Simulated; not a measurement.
The elements of this relaxed trial crystal are hidden behind letters.

```
lattice vectors (Å)
   6.9378    0.0000    0.0000
   0.0000    6.9378    0.0000
   0.0000    0.0000    3.0103
fractional positions
X 0.7339 0.7339 0.0000
X 0.2661 0.2661 0.0000
X 0.7339 0.2661 0.0000
X 0.2661 0.7339 0.0000
Z 0.0000 0.0000 0.0000
Q 0.0000 0.5000 0.5000
Q 0.5000 0.0000 0.5000
```

The calculation used DFT PBE, scalar-relativistic, plane waves, PAW. Settings of the last relaxation (7-atom cell): 420 eV, 6×6×10 k points, Gaussian smearing of 0.10 eV, no spin polarisation.

* Space group: P4/mmm (No. 123)
* Conventional cell: a = 6.938 Å, c = 3.010 Å
* Volume per atom: 20.70 Å³
* Density: 9.42 g/cm³
* Formation energy: −0.31 eV/atom
* Gap on the 6×6×10 mesh of the 7-atom cell: 0 eV (a metal)

Energies are uncorrected and count from the elements' standard states at the same level.

Q: X is a d-block element of period 5, Z is a p-block element of period 4 and Q is a d-block element of period 6. Which elements are they?

A: X = Zr, Z = Ge, Q = Ir, so the formula is Zr4GeIr2. Density times volume gives a mean mass of 9.42 × 20.70/1.6605 = 117.4 u per atom, and this set has 117.4 u. Around Zr lie 1 Ge at 2.61 Å, 4 Ir at 2.88 Å, 2 Zr at 3.01 Å, 2 Zr at 3.25 Å and 2 Zr at 3.69 Å; around Ge lie 4 Zr at 2.61 Å, 2 Ge at 3.01 Å and 8 Ir at 3.78 Å; Ir is surrounded by 8 Zr at 2.88 Å, 2 Ir at 3.01 Å and 4 Ge at 3.78 Å. Other sets within the hints have nearly the same mass, so mass alone doesn't settle it; this one was computed.

These runs have no spin–orbit coupling, which can matter for Ir. A structure relaxed within its symmetry needn't be a true minimum. Another cell of the same search, in Pm, lies 0.31 eV/atom lower, so this cell isn't the stable form at this level.

Wall times with 7 atoms in the input, where recorded: PBE single point, 59 s; PBE cell relaxation (3 runs), 83 s to 6.4 min each. They ran on one thread of Intel Xeon at 2.7 GHz. Launch command: `dft run input.yaml --threads 1 --pin off --max-ram 2560MiB --backend cpu --events-out ev --progress --plain --runs-dir out`. Each time covers all that its run computed. The hosts were shared with other jobs. The program was a development build.
